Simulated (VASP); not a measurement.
# VASP 6.6.1, PBE single-point calculation, Mg₂Sn (strained antifluorite)

INCAR

```
LASPH = .TRUE.
GGA = PE
ENCUT = 520
LWAVE = .FALSE.
EDIFF = 1E-7
ISMEAR = -1
ISIF = 2
NELM = 120
SIGMA = 0.02
PREC = Accurate
NSW = 0
LCHARG = .FALSE.
LREAL = .FALSE.
NBANDS = 16
IBRION = -1
```

KPOINTS

```
KPOINTS created by Atomic Simulation Environment
0
Gamma
6 6 6
0 0 0
```

KPOINTS_OPT

```
special points
7
Reciprocal
0.0000000000 0.0000000000 0.0000000000 1
0.5000000000 0.0000000000 0.5000000000 1
0.6250000000 0.2500000000 0.6250000000 1
0.3750000000 0.3750000000 0.7500000000 1
0.5000000000 0.5000000000 0.5000000000 1
0.5000000000 0.2500000000 0.7500000000 1
0.0000000000 0.5000000000 0.5000000000 1
```

POSCAR

```
Sn Mg
 1.0000000000000000
     0.0000000000000000    3.3799352820999999    3.4137346349000000
     3.3799352820999999    0.0000000000000000    3.4137346349000000
     3.3799352820999999    3.3799352820999999    0.0000000000000000
 Sn  Mg
   1   2
Cartesian
  0.0000000000000000  0.0000000000000000  0.0000000000000000
  1.6899676410500000  1.6899676410500000  1.7068673174500000
  5.0699029231500008  5.0699029231500008  5.1206019523500004
```

VASP ran with the recommended PBE PAW datasets (18 valence electrons in the cell).

Command

```
mpirun -np 1 vasp_std
```

OSZICAR

```
N       E                     dE             d eps       ncg     rms          rms(c)
DAV:   1     0.922614829033E+02    0.92261E+02   -0.83128E+03   976   0.118E+03
DAV:   2    -0.435994168283E-01   -0.92305E+02   -0.89915E+02  1016   0.297E+02
DAV:   3    -0.751176466887E+01   -0.74682E+01   -0.73891E+01  1304   0.742E+01
DAV:   4    -0.769714549289E+01   -0.18538E+00   -0.18536E+00  1072   0.125E+01
DAV:   5    -0.770488803744E+01   -0.77425E-02   -0.77424E-02  1480   0.237E+00    0.323E+00
DAV:   6    -0.746408859700E+01    0.24080E+00   -0.21766E-01  1200   0.193E+00    0.179E+00
DAV:   7    -0.740288994485E+01    0.61199E-01   -0.18838E-01  1224   0.258E+00    0.479E-01
DAV:   8    -0.740451762924E+01   -0.16277E-02   -0.16454E-02  1200   0.144E+00    0.199E-01
DAV:   9    -0.740477574722E+01   -0.25812E-03   -0.11916E-03  1248   0.399E-01    0.471E-02
DAV:  10    -0.740479344011E+01   -0.17693E-04   -0.12636E-04  1064   0.657E-02    0.148E-02
DAV:  11    -0.740480902485E+01   -0.15585E-04   -0.56352E-05  1032   0.605E-02    0.993E-03
DAV:  12    -0.740480853528E+01    0.48958E-06   -0.16481E-06  1256   0.118E-02    0.880E-03
DAV:  13    -0.740480841038E+01    0.12489E-06   -0.27943E-06  1096   0.158E-02    0.591E-03
DAV:  14    -0.740480860399E+01   -0.19361E-06   -0.30156E-07  1224   0.471E-03    0.334E-03
DAV:  15    -0.740480860191E+01    0.20873E-08   -0.62651E-09   584   0.597E-04
   1 F= -.74048086E+01 E0= -.74047319E+01  d E =-.153448E-03
       N       E                     dE             ncg
DAV:   1     0.571855529307E+03   -0.36482E+04      224
DAV:   2    -0.105659673012E+03   -0.67752E+03      248
DAV:   3    -0.159005342731E+03   -0.53346E+02      288
DAV:   4    -0.160338224832E+03   -0.13329E+01      280
DAV:   5    -0.160397498280E+03   -0.59273E-01      336
DAV:   6    -0.160398850612E+03   -0.13523E-02      304
DAV:   7    -0.160398868544E+03   -0.17933E-04      336
DAV:   8    -0.160398868773E+03   -0.22856E-06      312
DAV:   9    -0.160398868775E+03   -0.21537E-08      224
```

From OUTCAR

```
k-points           NKPTS =     30   k-points in BZ     NKDIM =     30   number of bands    NBANDS=     16

   NELECT =      18.0000    total number of electrons

   dimension x,y,z NGX =    36 NGY =   36 NGZ =   36
   dimension x,y,z NGXF=    72 NGYF=   72 NGZF=   72

  energy-cutoff  :      520.00
  volume of cell :       78.00
      direct lattice vectors                 reciprocal lattice vectors
     0.000000000  3.379935282  3.413734635    -0.147931827  0.147931827  0.146467155
     3.379935282  0.000000000  3.413734635     0.147931827 -0.147931827  0.146467155
     3.379935282  3.379935282  0.000000000     0.147931827  0.147931827 -0.146467155

 k-points in reciprocal lattice and weights: KPOINTS created by Atomic Simulation Env
   0.00000000  0.00000000  0.00000000       0.005
   0.16666667 -0.00000000  0.00000000       0.037
   0.33333333  0.00000000  0.00000000       0.037
   0.50000000  0.00000000  0.00000000       0.019
   0.16666667  0.16666667  0.00000000       0.009
   0.33333333  0.16666667  0.00000000       0.037
   0.50000000  0.16666667  0.00000000       0.037
  -0.33333333  0.16666667  0.00000000       0.037
   ...

 E-fermi :   4.1464

 k-point     1 :       0.0000    0.0000    0.0000
  band No.  band energies     occupation
      1     -16.7444      2.00000
      2     -16.7444      2.00000
      3     -16.7424      2.00000
      4     -16.7075      2.00000
      5     -16.7050      2.00000
      6      -4.8464      2.00000
      7       4.1911      0.19340
      8       4.2354      0.02309
      9       4.2354      0.02309
     10       5.5833      0.00000
     11       6.3285      0.00000
     12       6.3285      0.00000
     13       6.3840      0.00000
     14       8.1777      0.00000
     15       9.5935      0.00000
     16       9.7085      0.00000

 k-point     2 :       0.1667   -0.0000    0.0000
  band No.  band energies     occupation
      1     -16.7441      2.00000
      2     -16.7436      2.00000
      3     -16.7417      2.00000
      4     -16.7074      2.00000
      5     -16.7050      2.00000
      6      -4.6257      2.00000
      7       2.3720      2.00000
      8       3.9016      1.99999
      9       3.9411      1.99993
     10       5.5434      0.00000
     11       6.7638      0.00000
     12       6.7808      0.00000
     13       7.5931      0.00000
     14       8.5709      0.00000
     15       8.6375      0.00000
     16       9.1115      0.00000

 k-point     3 :       0.3333    0.0000    0.0000
  band No.  band energies     occupation
      1     -16.7436      2.00000
      2     -16.7421      2.00000
      3     -16.7403      2.00000
      4     -16.7070      2.00000
      5     -16.7047      2.00000
      6      -4.0431      2.00000
      7       0.3700      2.00000
      8       3.5066      2.00000
      9       3.5637      2.00000
     10       5.0189      0.00000
     11       6.6358      0.00000
     12       6.6831      0.00000
     13       8.4537      0.00000
     14       9.3813      0.00000
     15       9.4263      0.00000
     16       9.7557      0.00000

 k-point     4 :       0.5000    0.0000    0.0000
  band No.  band energies     occupation
      1     -16.7435      2.00000
      2     -16.7413      2.00000
      3     -16.7396      2.00000
      4     -16.7068      2.00000
      5     -16.7046      2.00000
      6      -3.5978      2.00000
      7      -0.5673      2.00000
      8       3.3594      2.00000
      9       3.4246      2.00000
     10       4.8397      0.00000
     11       6.4000      0.00000
     12       6.4500      0.00000
     13       8.1468      0.00000
     14      11.0246      0.00000
     15      11.1188      0.00000
     16      11.6644      0.00000

 k-point     5 :       0.1667    0.1667    0.0000
  band No.  band energies     occupation
      1     -16.7432      2.00000
      2     -16.7429      2.00000
      3     -16.7429      2.00000
      4     -16.7080      2.00000
      5     -16.7043      2.00000
      6      -4.5545      2.00000
      7       2.5574      2.00000
      8       3.3790      2.00000
      9       3.3790      2.00000
     10       5.3956      0.00000
     11       6.6225      0.00000
     12       7.6352      0.00000
     13       7.6352      0.00000
     14       7.9367      0.00000
     15       9.7487      0.00000
     16      10.0055      0.00000

 k-point     6 :       0.3333    0.1667    0.0000
  band No.  band energies     occupation
      1     -16.7432      2.00000
      2     -16.7415      2.00000
      3     -16.7413      2.00000
      4     -16.7081      2.00000
      5     -16.7039      2.00000
      6      -4.0856      2.00000
      7       0.9976      2.00000
      8       2.6757      2.00000
      9       2.9807      2.00000
     10       5.4004      0.00000
     11       6.6148      0.00000
     12       7.2213      0.00000
     13       7.9560      0.00000
     14      10.0415      0.00000
     15      10.2333      0.00000
     16      10.2462      0.00000

 k-point     7 :       0.5000    0.1667    0.0000
  band No.  band energies     occupation
      1     -16.7425      2.00000
      2     -16.7407      2.00000
      3     -16.7405      2.00000
      4     -16.7075      2.00000
      5     -16.7040      2.00000
      6      -3.5153      2.00000
      7      -0.2551      2.00000
      8       2.0410      2.00000
      9       2.9740      2.00000
     10       5.3062      0.00000
     11       6.8444      0.00000
     12       7.3932      0.00000
     13       8.4892      0.00000
     14       9.7083      0.00000
     15      11.0536      0.00000
     16      11.4635      0.00000

 k-point     8 :      -0.3333    0.1667    0.0000
  band No.  band energies     occupation
      1     -16.7431      2.00000
      2     -16.7412      2.00000
      3     -16.7398      2.00000
      4     -16.7069      2.00000
      5     -16.7047      2.00000
      6      -3.6706      2.00000
      7       0.0655      2.00000
      8       1.8322      2.00000
      9       3.3516      2.00000
     10       5.6324      0.00000
     11       6.8246      0.00000
     12       7.1289      0.00000
     13       8.9454      0.00000
     14       9.0022      0.00000
     15       9.9387      0.00000
     16      11.0759      0.00000

 k-point     9 :      -0.1667    0.1667    0.0000
  band No.  band energies     occupation
      1     -16.7441      2.00000
      2     -16.7428      2.00000
      3     -16.7401      2.00000
      4     -16.7069      2.00000
      5     -16.7052      2.00000
      6      -4.2754      2.00000
      7       1.4812      2.00000
      8       2.3398      2.00000
      9       3.9051      1.99999
     10       6.1838      0.00000
     11       6.8382      0.00000
     12       6.9493      0.00000
     13       7.5903      0.00000
     14       7.8129      0.00000
     15      10.1655      0.00000
     16      10.4388      0.00000

 k-point    10 :       0.3333    0.3333    0.0000
  band No.  band energies     occupation
      1     -16.7447      2.00000
      2     -16.7397      2.00000
      3     -16.7397      2.00000
      4     -16.7090      2.00000
      5     -16.7029      2.00000
      6      -3.7651      2.00000
      7       0.6507      2.00000
      8       2.4797      2.00000
      9       2.4797      2.00000
     10       4.4403      0.00000
     11       5.0106      0.00000
     12       9.6744      0.00000
     13       9.6744      0.00000
     14      10.4892      0.00000
     15      10.8443      0.00000
     16      12.3937      0.00000

 k-point    11 :       0.5000    0.3333    0.0000
  band No.  band energies     occupation
      1     -16.7441      2.00000
      2     -16.7393      2.00000
      3     -16.7388      2.00000
      4     -16.7089      2.00000
      5     -16.7028      2.00000
      6      -3.2820      2.00000
      7      -0.0169      2.00000
      8       1.3948      2.00000
      9       2.3836      2.00000
     10       4.5455      0.00000
     11       5.7928      0.00000
     12       9.4044      0.00000
     13       9.4300      0.00000
     14      11.2721      0.00000
     15      11.6168      0.00000
     16      12.4637      0.00000

 k-point    12 :      -0.3333    0.3333    0.0000
  band No.  band energies     occupation
      1     -16.7417      2.00000
      2     -16.7410      2.00000
      3     -16.7396      2.00000
      4     -16.7078      2.00000
      5     -16.7037      2.00000
      6      -3.2292      2.00000
      7       0.3226      2.00000
      8       0.3975      2.00000
      9       2.7244      2.00000
     10       4.9039      0.00000
     11       8.1361      0.00000
     12       8.8203      0.00000
     13       9.0575      0.00000
     14       9.0759      0.00000
     15       9.1177      0.00000
     16      12.2297      0.00000

 ...

  Total        0.3061399      0.3061399      0.0607708      0.0000000      0.0000000      0.0000000
  in kB        6.2885999      6.2885999      1.2483279      0.0000000      0.0000000      0.0000000
  external PRESSURE =       4.6085092 kB  Pullay stress =       0.0000000 kB

 POSITION                                       TOTAL-FORCE (eV/Angst)
 -----------------------------------------------------------------------------------
      0.00000      0.00000      0.00000         0.000000     -0.000000     -0.000000
      1.68997      1.68997      1.70687         0.000000      0.000000      0.000000
      5.06990      5.06990      5.12060        -0.000000     -0.000000      0.000000
 -----------------------------------------------------------------------------------
    total drift:                               -0.000000      0.000000      0.000000

  FREE ENERGIE OF THE ION-ELECTRON SYSTEM (eV)
  ---------------------------------------------------
  free  energy   TOTEN  =        -7.4048086019 eV

  energy  without entropy=       -7.4046551537  energy(sigma->0) =       -7.40473188
```

* gap between bands v and c: -0.23 eV (bands overlap: a metal)
* least direct gap: 1.35 eV
* pressure: 0.5 GPa

Band v is the last that the valence electrons fill when counted band by band, and c is the next.

The run took about 39 s on one core of a shared host (Intel Xeon Platinum 8488C) and held 0.24 GiB at most.
